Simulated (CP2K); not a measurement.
# ZrAs (P6mm) in CP2K: a series of runs

The runs below take ZrAs through projected density of states, with LDA, LDA+U.

Program: CP2K 2026.2. These are calculated values, not measurements. Logs are shortened: lines on timing, memory, paths and dates and some standing lists are left out, and cuts for length are marked.

### 1 Starting point

It takes space group P6mm (No. 183, hexagonal). Conventional cell: a = 2.949 Å, b = 2.949 Å, c = 5.810 Å, α = 90.00°, β = 90.00°, γ = 120.00°. Zr (site symmetry 6mm) is surrounded by 1 As at 2.34 Å. As (site symmetry 6mm) is surrounded by 1 Zr at 2.34 Å.

The cell was built by a generator and needn't be a form met in nature.

### 2 Projected density of states, LDA

zras_pdos.inp

```
&GLOBAL
  PROJECT zras_pdos
  RUN_TYPE ENERGY_FORCE
  PRINT_LEVEL LOW
&END GLOBAL
&FORCE_EVAL
  METHOD QS
  STRESS_TENSOR ANALYTICAL
  &DFT
    BASIS_SET_FILE_NAME BASIS_MOLOPT
    POTENTIAL_FILE_NAME GTH_POTENTIALS
    &MGRID
      CUTOFF 450
      REL_CUTOFF 60
      NGRIDS 5
    &END MGRID
    &QS
      METHOD GPW
      EPS_DEFAULT 1.0E-10
    &END QS
    &KPOINTS
      SCHEME MONKHORST-PACK 8 8 4
      GAMMA_CENTERED T
      SYMMETRY T
      SYMMETRY_BACKEND SPGLIB
    &END KPOINTS
    &SCF
      SCF_GUESS ATOMIC
      EPS_SCF 1.0E-6
      MAX_SCF 100
      ADDED_MOS 13
      CHOLESKY OFF
      EPS_EIGVAL 1.0E-7
      &DIAGONALIZATION ON
        ALGORITHM STANDARD
      &END DIAGONALIZATION
      &MIXING ON
        METHOD BROYDEN_MIXING
        ALPHA 0.4
        BETA 1.5
        NBUFFER 8
      &END MIXING
      &SMEAR ON
        METHOD FERMI_DIRAC
        ELECTRONIC_TEMPERATURE [K] 580.226
      &END SMEAR
    &END SCF
    &XC
      &XC_FUNCTIONAL
        &LDA_X
        &END LDA_X
        &LDA_C_PW
        &END LDA_C_PW
      &END XC_FUNCTIONAL
    &END XC
    &PRINT
      &KPOINTS ON
      &END KPOINTS
      &MULLIKEN ON
      &END MULLIKEN
      &MO ON
        ENERGIES T
        OCCUPATION_NUMBERS T
        &EACH
          QS_SCF 0
        &END EACH
        ADD_LAST NUMERIC
      &END MO
      &DOS ON
        &PDOS
          COMPONENTS T
        &END PDOS
        &CURVE
          ENERGY_UNIT EV
          ENERGY_ZERO ABSOLUTE
          &BROADEN
            TYPE LORENTZIAN
            WIDTH [eV] 0.1
          &END BROADEN
        &END CURVE
        DELTA_E 0.001837
      &END DOS
    &END PRINT
  &END DFT
  &SUBSYS
    &CELL
      A 2.9485508000 0.0000000000 0.0000000000
      B -1.4742754000 2.5535199000 0.0000000000
      C 0.0000000000 0.0000000000 5.8100822700
      PERIODIC XYZ
    &END CELL
    &COORD
      Zr  0.0000000000 0.0000000000 2.2579658234
      As  0.0000000000 0.0000000000 5.7292327093
    &END COORD
    &KIND Zr
      BASIS_SET DZVP-MOLOPT-SR-GTH-q12
      POTENTIAL GTH-PADE-q12
    &END KIND
    &KIND As
      BASIS_SET DZVP-MOLOPT-SR-GTH-q5
      POTENTIAL GTH-PADE-q5
    &END KIND
    &PRINT
      &ATOMIC_COORDINATES ON
      &END ATOMIC_COORDINATES
      &CELL ON
      &END CELL
    &END PRINT
  &END SUBSYS
  &PRINT
    &FORCES ON
    &END FORCES
    &STRESS_TENSOR ON
    &END STRESS_TENSOR
  &END PRINT
&END FORCE_EVAL
```

Potentials or basis: GTH_POTENTIALS Zr GTH-PADE-q12, As GTH-PADE-q5; DZVP-MOLOPT-SR-GTH basis.

Started as:

```
> OMP_NUM_THREADS=1 cp2k.psmp -i zras_pdos.inp -o zras_pdos.out
```

zras_pdos.out:

```text

 CP2K| version string:                                       CP2K version 2026.2
 CP2K| Input file name                                             zras_pdos.inp

 GLOBAL| Force Environment number                                              1
 GLOBAL| Basis set file name                                        BASIS_MOLOPT
 GLOBAL| Potential file name                                      GTH_POTENTIALS
 GLOBAL| MM Potential file name                                     MM_POTENTIAL
 GLOBAL| Coordinate file name                                      __STD_INPUT__
 GLOBAL| Method name                                                        CP2K
 GLOBAL| Project name                                                  zras_pdos
 GLOBAL| Run type                                                   ENERGY_FORCE
 GLOBAL| FFT library                                                       FFTW3
[... 6 lines left out ...]
 GLOBAL| Total number of message passing processes                             1
 GLOBAL| Number of threads for this process                                    1
 GLOBAL| CPU model name                          AMD EPYC 9R45 96-Core Processor

 CELL| Volume [angstrom^3]:                                            43.745173
 CELL| Vector a [angstrom]:       2.949     0.000     0.000   |a| =     2.948551
 CELL| Vector b [angstrom]:      -1.474     2.554     0.000   |b| =     2.948551
 CELL| Vector c [angstrom]:       0.000     0.000     5.810   |c| =     5.810082
 CELL| Angle (b,c), alpha [degree]:                                    90.000000
 CELL| Angle (a,c), beta  [degree]:                                    90.000000
 CELL| Angle (a,b), gamma [degree]:                                   120.000000
 CELL| Numerically orthorhombic:                                              NO
 CELL| Periodicity                                                           XYZ

 CELL_REF| Volume [angstrom^3]:                                        43.745173
 CELL_REF| Vector a [angstrom     2.949     0.000     0.000   |a| =     2.948551
 CELL_REF| Vector b [angstrom    -1.474     2.554     0.000   |b| =     2.948551
 CELL_REF| Vector c [angstrom     0.000     0.000     5.810   |c| =     5.810082
 CELL_REF| Angle (b,c), alpha [degree]:                                90.000000
 CELL_REF| Angle (a,c), beta  [degree]:                                90.000000
 CELL_REF| Angle (a,b), gamma [degree]:                               120.000000
 CELL_REF| Numerically orthorhombic:                                          NO
 CELL_REF| Periodicity                                                       XYZ
[... 10 lines left out ...]

  Total number of            - Atomic kinds:                                   2
                             - Atoms:                                          2
                             - Shell sets:                                     2
                             - Shells:                                        13
                             - Primitive Cartesian functions:                 11
                             - Cartesian basis functions:                     45
                             - Spherical basis functions:                     39

  Maximum angular momentum of- Orbital basis functions:                        3
                             - Local part of the GTH pseudopotential:          2
                             - Non-local part of the GTH pseudopotential:      4

 MODULE QUICKSTEP: ATOMIC COORDINATES IN ANGSTROM

   Atom Kind Element         X             Y             Z       Z(eff)     Mass
      1    1 Zr   40      0.000000      0.000000      2.257966  12.0000  91.2240
      2    2 As   33      0.000000      0.000000      5.729233   5.0000  74.9216

 SCF PARAMETERS         Density guess:                                    ATOMIC
                        --------------------------------------------------------
                        max_scf:                                             100
[... 7 lines left out ...]
                        --------------------------------------------------------
                        level_shift [a.u.]:                             0.000000
                        added MOs                                        13    0
                        --------------------------------------------------------
                        Mixing method:                            BROYDEN_MIXING
                                                charge density mixing in g-space
                        --------------------------------------------------------
                        Smear method:                                FERMI_DIRAC
                        Electronic temperature [K]:                        580.2
                        Electronic temperature [a.u.]:                  1.84E-03
                        Accuracy threshold:                             1.00E-10
                        --------------------------------------------------------
                        No outer SCF

 *******************************************************************************
                                    Kpoints
 *******************************************************************************
 BRILLOUIN| K-point scheme                                        Monkhorst-Pack
 BRILLOUIN| K-Point grid                                             8    8    4
 BRILLOUIN| Gamma-centered k-point mesh                                     ON
 BRILLOUIN| K-point symmetry accuracy                               0.100000E-05
 BRILLOUIN| K-Point point group symmetrization                                ON
 BRILLOUIN| Symmetry backend                                             SPGLIB
 BRILLOUIN| Symmetry reduction method                                    SPGLIB
 BRILLOUIN| Wavefunction type                                            COMPLEX
 BRILLOUIN| List of Kpoints [2 Pi/Bohr]                                       30
 BRILLOUIN| Number           Weight            X              Y              Z
 BRILLOUIN|     1           0.04688       -0.37500       -0.37500       -0.25000
 BRILLOUIN|     2           0.02344       -0.37500       -0.37500        0.00000
 BRILLOUIN|     3           0.02344       -0.37500       -0.37500        0.50000
 BRILLOUIN|     4           0.09375       -0.37500       -0.12500       -0.25000
 BRILLOUIN|     5           0.04688       -0.37500       -0.12500        0.00000
 BRILLOUIN|     6           0.04688       -0.37500       -0.12500        0.50000
[... 22 lines left out ...]
 BRILLOUIN|    29           0.01172        0.00000        0.50000        0.00000
 BRILLOUIN|    30           0.01172        0.00000        0.50000        0.50000
 *******************************************************************************

 Extrapolation method: initial_guess

 Number of electrons:                                                         17
 Number of occupied orbitals:                                                  9
 Number of molecular orbitals:                                                22

 Number of orbital functions:                                                 39
 Number of independent orbital functions:                                     39

 SCF WAVEFUNCTION OPTIMIZATION

  Step     Update method      Time    Convergence         Total energy    Change
  ------------------------------------------------------------------------------
     1 NoMix/Diag. 0.40E+00    1.2     1.73509230       -54.0139556868 -5.40E+01
     2 Broy./Diag. 0.40E+00    1.7     0.10190595       -53.3241219913  6.90E-01
     3 Broy./Diag. 0.40E+00    1.7     0.15201016       -53.3737990233 -4.97E-02
     4 Broy./Diag. 0.40E+00    1.7     0.01530882       -53.5171770170 -1.43E-01
     5 Broy./Diag. 0.40E+00    1.7     0.01352949       -53.4726167008  4.46E-02
     6 Broy./Diag. 0.40E+00    1.7     0.00693604       -53.4951176099 -2.25E-02
     7 Broy./Diag. 0.40E+00    1.7     0.00419740       -53.5022262367 -7.11E-03
     8 Broy./Diag. 0.40E+00    1.7     0.00261481       -53.5112093326 -8.98E-03
     9 Broy./Diag. 0.40E+00    1.7     0.00147916       -53.5081659055  3.04E-03
    10 Broy./Diag. 0.40E+00    1.7     0.00046921       -53.5095495825 -1.38E-03
    11 Broy./Diag. 0.40E+00    1.7     0.00008875       -53.5089117294  6.38E-04
    12 Broy./Diag. 0.40E+00    1.7     0.00001350       -53.5088048895  1.07E-04
    13 Broy./Diag. 0.40E+00    1.7     0.00000120       -53.5088141667 -9.28E-06
    14 Broy./Diag. 0.40E+00    1.7     0.00000115       -53.5088171353 -2.97E-06
    15 Broy./Diag. 0.40E+00    1.7     0.00000038       -53.5088160075  1.13E-06

  *** SCF run converged in    15 steps ***

  Electronic density on regular grids:        -17.0000000013       -0.0000000013
  Core density on regular grids:               16.9999999980       -0.0000000020
  Total charge density on r-space grids:       -0.0000000033
  Total charge density g-space grids:          -0.0000000033

  Overlap energy of the core charge distribution:               0.00000000389956
  Self energy of the core charge distribution:                -99.99129219055264
  Core Hamiltonian energy:                                     22.28353373657960
  Hartree energy:                                              31.71691943451077
  Exchange-correlation energy:                                 -7.51688771991103
  Electronic entropic energy:                                  -0.00108927177446
  Fermi energy:                                                 0.31283369962465

  Total energy:                                               -53.50881600750177
  Total energy (extrapolated to T->0):                        -53.50827137161454

 MO| EIGENVALUES AND OCCUPATION NUMBERS FOR K POINT 1
 MO|
 MO|  Index      Eigenvalue [a.u.]        Eigenvalue [eV]             Occupation
 MO|      1              -1.493833             -40.649271               2.000000
 MO|      2              -0.696518             -18.953213               2.000000
 MO|      3              -0.681556             -18.546072               2.000000
 MO|      4              -0.679279             -18.484115               2.000000
 MO|      5              -0.020385              -0.554714               2.000000
 MO|      6               0.136938               3.726268               2.000000
[... 378 lines left out ...]
 MO|     21               0.948204              25.801950               0.000000
 MO|     22               1.005916              27.372375               0.000000
 MO| Sum:                                                              17.829770
 MO| E(Fermi):            0.312834 a.u.          8.512638 eV

 [... the levels of further k-points ...]

   Calculate DOS at iteration step                                   0
   Using a  8  8  4 MONKHORST-PACK grid

   Calculate DOS at iteration step                                   0
   Using a  8  8  4 MONKHORST-PACK grid

   Calculate k-point PDOS at iteration step                          0

 *** WARNING in qs_pdos.F:1187 :: State-resolved k-point PDOS output is ***
 *** not implemented yet                                                ***

 !-----------------------------------------------------------------------------!
                     Mulliken Population Analysis

 #  Atom  Element  Kind  Atomic population                           Net charge
       1     Zr       1         11.909279                              0.090721
       2     As       2          5.090721                             -0.090721
 # Total charge                             17.000000                 -0.000000

 !-----------------------------------------------------------------------------!

 ENERGY| Total FORCE_EVAL ( QS ) energy [hartree]            -53.508817063501816

 FORCES| Atomic forces [hartree/bohr]
 FORCES|   Atom     x               y               z               |f|
 FORCES|      1 -1.01519690E-16 -9.94096294E-15  8.83629382E-02   8.83629382E-02
 FORCES|      2  1.95147879E-15  6.33035552E-16 -8.83676642E-02   8.83676642E-02
 FORCES| Sum     1.84995910E-15 -9.30792739E-15 -4.72599824E-06
 FORCES| Total atomic force                                       4.72599824E-06

 STRESS| Analytical stress tensor [bar]
 STRESS|                        x                   y                   z
 STRESS|      x        3.49137965211E+04   1.85522943871E-02  -1.58862246463E-09
 STRESS|      y        1.85522943871E-02   3.49139673776E+04   6.28868373619E-10
 STRESS|      z       -1.58862246463E-09   6.28868373619E-10   2.10929260860E+05
 STRESS| 1/3 Trace                                             9.35856749196E+04
 STRESS| Determinant                                           2.57118371697E+14

 STRESS| Eigenvectors and eigenvalues of the analytical stress tensor [bar]
 STRESS|                        1                   2                   3
 STRESS| Eigenvalues   3.49137945298E+04   3.49139693689E+04   2.10929260860E+05
 STRESS|      x           0.994289093370      0.106720189309     -0.000000000000
 STRESS|      y          -0.106720189309      0.994289093370      0.000000000000
 STRESS|      z           0.000000000000     -0.000000000000      1.000000000000
```

It took 32 s on 1 thread of AMD EPYC 9R45 (Zen 5), shared host; peak memory 0.32 GiB.

Results:

```
Free energy            : -1456.0490 eV
Pressure               : 9.4 GPa
Largest force          : 4.544 eV/Å
Band gap on the k mesh : none (metal or under the smearing width)
Mulliken charges       : Zr +0.09; As -0.09 e
```

Forces in eV/Å, atoms in the order of the input:
```
Zr   0.000  0.000  4.544
As   0.000  0.000 -4.544
```

States per cell in windows of 1 eV (zero at the Fermi level; states under -8 eV left out):
```
from (eV)  total
     -8.0   0.01
     -7.0   0.02
     -6.0   0.42
     -5.0   0.75
     -4.0   0.72
     -3.0   1.75
     -2.0   1.76
     -1.0   1.48
      0.0   2.08
      1.0   1.78
      2.0   1.46
      3.0   1.61
      4.0   1.12
      5.0   1.44
      6.0   0.85
      7.0   0.54
```

Caveat: Mulliken charges move with the basis; the basis of atomic orbitals isn't converged, which shifts pressures, moduli and gaps; forces of over 1 eV/Å show positions far from the minimum, so gaps and moduli don't describe the material at rest.

[end of part 1 of 3]
